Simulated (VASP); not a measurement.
# In2Se3 in VASP: relaxation of cell and atoms with PBE+D3(BJ)

Aim: the relaxation of cell and atoms of In2Se3 with PBE+D3(BJ).

Everything below comes from runs of VASP 6.6.1. Logs are shortened: lines on timing, memory, paths and dates and some standing lists are left out, and cuts for length are marked.

## Step 1: Starting point

The cell holds a sheet with vacuum, 5 atoms: a = 4.070 Å, b = 4.070 Å, c = 22.750 Å, α = 90.00°, β = 90.00°, γ = 120.00°.

The cell was built by a generator and needn't be a form met in nature.

## Step 2: Relaxation of cell and atoms, PBE+D3(BJ)

Contents of INCAR:

```
SYSTEM = In2Se3
PREC = Accurate
ENCUT = 600
EDIFF = 1E-7
ISMEAR = 0
SIGMA = 0.03
LREAL = .FALSE.
LASPH = .TRUE.
NELM = 120
ALGO = Normal
ISIF = 3
LWAVE = .FALSE.
LCHARG = .FALSE.
GGA = PE
IVDW = 12
IBRION = 2
NSW = 60
EDIFFG = -0.005
LATTICE_CONSTRAINTS = .TRUE. .TRUE. .FALSE.
KPAR = 4
```

Contents of KPOINTS:

```
Automatic mesh
0
G
  12 12 1
  0 0 0
```

Contents of POSCAR:

```
In2Se3
1.0
    4.0700000000      0.0000000000      0.0000000000
   -2.0350000000      3.5247233900      0.0000000000
    0.0000000000      0.0000000000     22.7500000000
Se In
3 2
Direct
    0.3333330000      0.6666670000      0.3516483500
    0.6666670000      0.3333330000      0.5120879100
    0.3333330000      0.6666670000      0.6483516500
    0.6666670000      0.3333330000      0.4000000000
    0.0000000000      0.0000000000      0.5868131900
```

Potentials or basis: VASP PAW PBE potentials, release 64 (Se, In_d).

Started as:

```console
$ cat potpaw_PBE.64/Se/POTCAR potpaw_PBE.64/In_d/POTCAR > POTCAR
$ mpirun -np 4 vasp_std > vasp.out
```

OUTCAR:

```text
SYSTEM = In2Se3
   PREC = Accurate
   ENCUT = 600
   EDIFF = 1E-7
   ISMEAR = 0
   LREAL = .FALSE.
   LASPH = .TRUE.
   NELM = 120
   ISIF = 3
   GGA = PE
   IVDW = 12
   IBRION = 2
   NSW = 60
   EDIFFG = -0.005
 IVDW          = 12

 ion  position               nearest neighbor table
   1  0.333  0.667  0.352-   4 2.59   4 2.59   4 2.59
   2  0.667  0.333  0.512-   4 2.55   5 2.90   5 2.90   5 2.90
   3  0.333  0.667  0.648-   5 2.74   5 2.74   5 2.74
   4  0.667  0.333  0.400-   2 2.55   1 2.59   1 2.59   1 2.59
   5  0.000  0.000  0.587-   3 2.74   3 2.74   3 2.74   2 2.90   2 2.90   2 2.90

  LATTYP: Found a hexagonal cell.
 ALAT       =     4.0700000000
 C/A-ratio  =     5.5896805897

  Lattice vectors:

 A1 = (   4.0700000000,   0.0000000000,   0.0000000000)
 A2 = (  -2.0350000000,   3.5247233900,   0.0000000000)
 A3 = (   0.0000000000,   0.0000000000,  22.7500000000)

Analysis of symmetry for initial positions (statically):
=====================================================================
 Subroutine PRICEL returns:
 Original cell was already a primitive cell.

 Routine SETGRP: Setting up the symmetry group for a
 hexagonal supercell.

 Subroutine GETGRP returns: Found  6 space group operations
 (whereof  6 operations were pure point group operations)
 out of a pool of 24 trial point group operations.

The static configuration has the point symmetry C_3v.

Analysis of symmetry for dynamics (positions and initial velocities):
=====================================================================
 Subroutine PRICEL returns:
 Original cell was already a primitive cell.

 Routine SETGRP: Setting up the symmetry group for a
 hexagonal supercell.

 Subroutine GETGRP returns: Found  6 space group operations
 (whereof  6 operations were pure point group operations)
 out of a pool of 24 trial point group operations.

The dynamic configuration has the point symmetry C_3v.

 Subroutine INISYM returns: Found  6 space group operations
 (whereof  6 operations are pure point group operations),
 and found     1 'primitive' translations

----------------------------------------------------------------------------------------

                                     Primitive cell

  volume of cell :     326.3630

  direct lattice vectors                    reciprocal lattice vectors
     4.070000000  0.000000000  0.000000000     0.245700246  0.141855103  0.000000000
    -2.035000000  3.524723390  0.000000000     0.000000000  0.283710206  0.000000000
     0.000000000  0.000000000 22.750000000     0.000000000  0.000000000  0.043956044

  length of vectors
     4.070000000  4.069999997 22.750000000     0.283710206  0.283710206  0.043956044

  position of ions in fractional coordinates (direct lattice)
     0.333333000  0.666667000  0.351648350
     0.666667000  0.333333000  0.512087910
     0.333333000  0.666667000  0.648351650
     0.666667000  0.333333000  0.400000000
     0.000000000  0.000000000  0.586813190

  ion indices of the primitive-cell ions
   primitive index   ion index
                 1           1
                 2           2
                 3           3
                 4           4
                 5           5

----------------------------------------------------------------------------------------

 KPOINTS: Automatic mesh

Automatic generation of k-mesh.
 Grid dimensions read from file:
 generate k-points for:   12   12    1

 Generating k-lattice:

  Cartesian coordinates                     Fractional coordinates (reciprocal lattice)
     0.020475020  0.011821259  0.000000000     0.083333333 -0.000000000  0.000000000
     0.000000000  0.023642517  0.000000000     0.000000000  0.083333333  0.000000000
     0.000000000  0.000000000  0.043956044     0.000000000  0.000000000  1.000000000

  Length of vectors
     0.023642517  0.023642517  0.043956044

  Shift w.r.t. Gamma in fractional coordinates (k-lattice)
     0.000000000  0.000000000  0.000000000

 Subroutine IBZKPT returns following result:
 ===========================================

 Found     19 irreducible k-points:

 Following reciprocal coordinates:
            Coordinates               Weight
  0.000000  0.000000  0.000000      1.000000
  0.083333  0.000000  0.000000      6.000000
  0.166667  0.000000  0.000000      6.000000
  0.250000 -0.000000  0.000000      6.000000
  0.333333 -0.000000  0.000000      6.000000
  0.416667  0.000000  0.000000      6.000000
[... 11 lines left out ...]
  0.333333  0.250000  0.000000     12.000000
  0.333333  0.333333  0.000000      2.000000
   k-points           NKPTS =     19   k-points in BZ     NKDIM =     19   number of bands    NBANDS=     26
   number of dos      NEDOS =    301   number of ions     NIONS =      5
   total plane-waves  NPLWV = 248832
   dimension x,y,z NGX =    36 NGY =   36 NGZ =  192
   dimension x,y,z NGXF=    72 NGYF=   72 NGZF=  384
   ions per type =               3   2
   NGX,Y,Z   is equivalent  to a cutoff of  14.70, 14.70, 14.03 a.u.
   NGXF,Y,Z  is equivalent  to a cutoff of  29.41, 29.41, 28.06 a.u.
 SYSTEM =  In2Se3
   PREC   = accura    normal or accurate (medium, high low for compatibility)
   ISTART =      0    job   : 0-new  1-cont  2-samecut
   ICHARG =      2    charge: 1-file 2-atom 10-const
   ISPIN  =      1    spin polarized calculation?
   LNONCOLLINEAR =      F non collinear calculations
   LSORBIT =      F    spin-orbit coupling
   LASPH  =      T    aspherical Exc in radial PAW
   ENCUT  =  600.0 eV  44.10 Ry    6.64 a.u.   8.13  8.13 45.44*2*pi/ulx,y,z
   NELM   =    120;   NELMIN=  2; NELMDL= -5     # of ELM steps
   EDIFF  = 0.1E-06   stopping-criterion for ELM
   LREAL  =      F    real-space projection
   EDIFFG = -.5E-02   stopping-criterion for IOM
   NSW    =     60    number of steps for IOM
   IBRION =      2    ionic relax: 0-MD 1-quasi-New 2-CG
   NFREE  =      1    steps in history (QN), initial steepest desc. (CG)
   ISIF   =      3    stress and relaxation
   ISYM   =      2    0-nonsym 1-usesym 2-fastsym
   POTIM  = 0.5000    time-step for ionic-motion
   TEBEG  =    0.0;   TEEND  =   0.0 temperature during run
   PSTRESS=    0.0 pullay stress
   NELECT =      44.0000    total number of electrons
   NUPDOWN=      -1.0000    fix difference up-down
   EMIN   =  10.00;   EMAX   =-10.00  energy-range for DOS
   EFERMI =   0.00;   METHOD = LEGACY
   ISMEAR =     0;   SIGMA  =   0.03  broadening in eV -4-tet -1-fermi 0-gaus
   EFERMI_NEDOS =   21; number of points for ismear=-14 and -15
   IALGO  =     38    algorithm
   IMIX   =      4    mixing-type and parameters
     AMIX     =   0.40;   BMIX     =  1.00
     AMIX_MAG =   1.60;   BMIX_MAG =  1.00
  volume/ion in A,a.u.               =      65.27       440.48
  Fermi-wavevector in a.u.,A,eV,Ry     =   0.839445  1.586321  9.587583  0.704667
  Thomas-Fermi vector in A             =   1.953664
   LORBIT       =      0    0 simple, 1 ext, 2 COOP (PROOUT), +10 PAW based schemes
   GGA     = PE    functional components
   LHFCALC =     F    Hartree Fock is set to
   AEXX    =    0.0000 exact exchange contribution
   IVDW    =    12    specifies the selected vdW correction
   LEPSILON=     F    determine dielectric tensor
   LRPA    =     F    only Hartree local field effects (RPA)
 conjugate gradient relaxation of ions
 non-spin polarized calculation
 Gauss-broadening in eV      SIGMA  =   0.03
  energy-cutoff  :      600.00
  volume of cell :      326.36
 maximum number of plane-waves:     10933
 NGX is ok and might be reduce to    36
   NGX = 17   NGY = 17   NGZ = 91

--------------------------------------- Ionic step        1  -------------------------------------------

 number of electron      43.9999997 magnetization

 Free energy of the ion-electron system (eV)
  ---------------------------------------------------
  ext. energy  EPLUGINS =         0.00000000
  ---------------------------------------------------
  free energy    TOTEN  =       -18.07580424 eV

  energy without entropy =      -18.07580424  energy(sigma->0) =      -18.07580424

------------------------ aborting loop because EDIFF is reached ----------------------------------------

 Edisp (eV)   -1.24940

 E8    (eV) :    -0.5832

  FORCE on cell =-STRESS in cart. coord.  units (eV):
  Direction    XX          YY          ZZ          XY          YZ          ZX
  --------------------------------------------------------------------------------------
  -------------------------------------------------------------------------------------
  Total       0.14519     0.14519    -0.54089     0.00000     0.00000    -0.00000
  in kB       0.71276     0.71276    -2.65531     0.00000     0.00000    -0.00000
  external pressure =       -0.41 kB  Pullay stress =        0.00 kB
[... 106 lines left out ...]
  FREE ENERGIE OF THE ION-ELECTRON SYSTEM (eV)
  ---------------------------------------------------
  free  energy   TOTEN  =       -19.3978971033 eV

  energy  without entropy=      -19.3978971033  energy(sigma->0) =      -19.39789710

[... ionic steps 4 to 14 ...]

--------------------------------------- Ionic step       15  -------------------------------------------

 number of electron      44.0000005 magnetization

------------------------ aborting loop because EDIFF is reached ----------------------------------------

 Edisp (eV)   -1.26489

 E8    (eV) :    -0.5907
[... 75 lines left out ...]
  energy  without entropy=      -19.4201835275  energy(sigma->0) =      -19.42018353

--------------------------------------- Ionic step       17  -------------------------------------------

 number of electron      44.0000005 magnetization

 Free energy of the ion-electron system (eV)
  ---------------------------------------------------
  ext. energy  EPLUGINS =         0.00000000
  ---------------------------------------------------
  free energy    TOTEN  =       -18.15533436 eV

  energy without entropy =      -18.15533436  energy(sigma->0) =      -18.15533436

 E-fermi :  -1.5485     XC(G=0):  -4.3313

 val. band max:       -1.7290744780   @ k =   0.1667   0.0000   0.0000
 cond. band min:      -0.8778647857   @ k =   0.0000   0.0000   0.0000
 fundamental gap:      0.8512096924
 Fermi energy:        -1.5485076191

 k-point     1 :       0.0000    0.0000    0.0000
  band No.  band energies     occupation
      1     -16.4828      2.00000
      2     -16.3435      2.00000
      3     -16.3435      2.00000
      4     -16.2311      2.00000
      5     -16.2311      2.00000
      6     -15.5188      2.00000
[... 576 lines left out ...]
  FREE ENERGIE OF THE ION-ELECTRON SYSTEM (eV)
  ---------------------------------------------------
  free  energy   TOTEN  =       -19.4201845366 eV

  energy  without entropy=      -19.4201845366  energy(sigma->0) =      -19.42018454

 reached required accuracy - stopping structural energy minimisation
```

Wall time 15 min (4 MPI ranks of Intel Xeon Platinum 8559C (Emerald Rapids), shared host); peak memory 0.72 GiB.

What came out:

| Quantity | Value |
| --- | --- |
| Free energy | -19.4202 eV |
| Relaxed volume | 64.49 Å³/atom |
| Relaxed cell | a = 4.046 Å, b = 4.046 Å, c = 22.750 Å, α = 90.00°, β = 90.00°, γ = 120.00° |
| Space group after relaxing (to 0.05 Å) | P3m1 (No. 156) |
| Energy gained by relaxing | 19.0 meV/atom |
| Ionic steps | 17 |
| Band gap on the k mesh | 0.85 eV, indirect (least direct gap 0.93 eV) |
| Dispersion energy per atom | -0.253 eV |

Forces in eV/Å, atoms in the order of the input:
```
Se   0.000  0.000  0.002
Se   0.000  0.000 -0.001
Se   0.000  0.000 -0.001
In   0.000  0.000 -0.002
In   0.000  0.000  0.001
```

Step by step:
```csv
step,energy change (eV),largest force (eV/Å),pressure (GPa),volume (Å³)
1,0.0000,1.0373,-0.04,326.36
2,-0.0678,0.4480,-0.19,327.28
3,-0.0727,0.5850,-0.23,327.60
4,-0.0932,0.1378,0.12,322.07
5,-0.0932,0.1314,0.13,321.99
6,-0.0948,0.0277,0.03,322.91
7,-0.0948,0.0225,0.01,323.05
8,-0.0948,0.0147,0.01,322.95
9,-0.0949,0.0333,0.00,322.72
10,-0.0949,0.0266,0.01,322.59
11,-0.0949,0.0167,0.01,322.41
12,-0.0949,0.0150,0.02,322.04
13,-0.0949,0.0113,0.02,322.28
14,-0.0950,0.0081,0.01,322.34
15,-0.0950,0.0055,0.00,322.45
16,-0.0950,0.0056,-0.01,322.45
17,-0.0950,0.0021,0.00,322.46
```

Final structure:
```
Se In
1.0
     4.04557    0.00000    0.00000
    -2.02278    3.50357    0.00000
     0.00000    0.00000   22.75000
Se In
3 2
Direct
  0.33333 0.66667 0.34749
  0.66667 0.33333 0.51418
  0.33333 0.66667 0.64648
  0.66667 0.33333 0.40303
  0.00000 0.00000 0.58772
```

Levels at points of the mesh, in eV from the valence-band top:
```tsv
k point	band 19	band 20	band 21	band 22	band 23	band 24	band 25	band 26
(0.00, 0.00, 0.00)	-0.38	-0.38	-0.08	-0.08	0.85	2.03	3.60	4.87
(0.50, 0.00, 0.00)	-1.97	-1.72	-0.74	-0.18	1.54	1.92	2.89	4.64
```

Caveat: spin-orbit coupling is left out, which moves the levels of the heavy elements. Expect the measured gap to be larger: semilocal functionals such as PBE lack the derivative discontinuity.
